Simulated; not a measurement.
This KHgF₂ structure is the end of a relaxation. The cell was found from a structure generator's guess, not taken from experiment.

Level of theory: DFT PBE, scalar-relativistic, plane waves, PAW. Cutoff 420 eV, Γ-centred mesh, Gaussian smearing, no spin polarisation.

```cif
data_structure
_symmetry_space_group_name_H-M 'P 1'
_symmetry_Int_Tables_number 1
_cell_length_a 4.9174
_cell_length_b 4.9174
_cell_length_c 9.2060
_cell_angle_alpha 90.000
_cell_angle_beta 90.000
_cell_angle_gamma 120.000
_cell_volume 192.78
loop_
_atom_site_label
_atom_site_type_symbol
_atom_site_fract_x
_atom_site_fract_y
_atom_site_fract_z
_atom_site_occupancy
K1 K 0.00000 0.00000 0.50000 1
Hg1 Hg 0.00000 0.00000 0.00000 1
F1 F 0.00000 0.00000 0.24405 1
F2 F 0.00000 0.00000 0.75595 1
```

Formation energies are uncorrected and refer to the elements' standard structures at the same level (F₂ as a molecule). The references include crystalline Hg.

Problem. What space group does it have?

Solution. P6/mmm (No. 191). Conventional cell: a = 4.917 Å, c = 9.206 Å. Around K lie 2 F at 2.36 Å; Hg has 2 F at 2.25 Å; F is surrounded by 1 Hg at 2.25 Å and 1 K at 2.36 Å.

Problem. What is its formation energy per atom?

Solution. −1.38 eV/atom. It lies below the elements, which doesn't yet make it stable against other compounds or structures.

Problem. Is it a metal?

Solution. Yes, bands cross the Fermi level on the 12×12×6 mesh.

The last run used a 12×12×6 mesh (in the run's order of axes) for its 4-atom cell and Gaussian smearing of 0.10 eV. Spin–orbit coupling, which can matter for Hg, is left out. An odd number of electrons in the primitive cell allows no gap without spin; a larger cell or a magnetic state could open one. The cell is a metal run without spin; a magnetic state may lie lower. Symmetry constrained the relaxation, so the result can be a saddle point.

Wall time of the runs with 4 atoms in the input, where recorded: PBE single point, 4.4 s; PBE cell relaxation (3 runs), 86 s to 23 min each. They ran on one thread of Arm Neoverse N1. Launch command: `dft run input.yaml --threads 1 --pin off --max-ram 2048MiB --backend cpu --events-out ev --progress --plain --runs-dir out`. Each time covers all that its run computed. The hosts were shared, and the program was a development build.
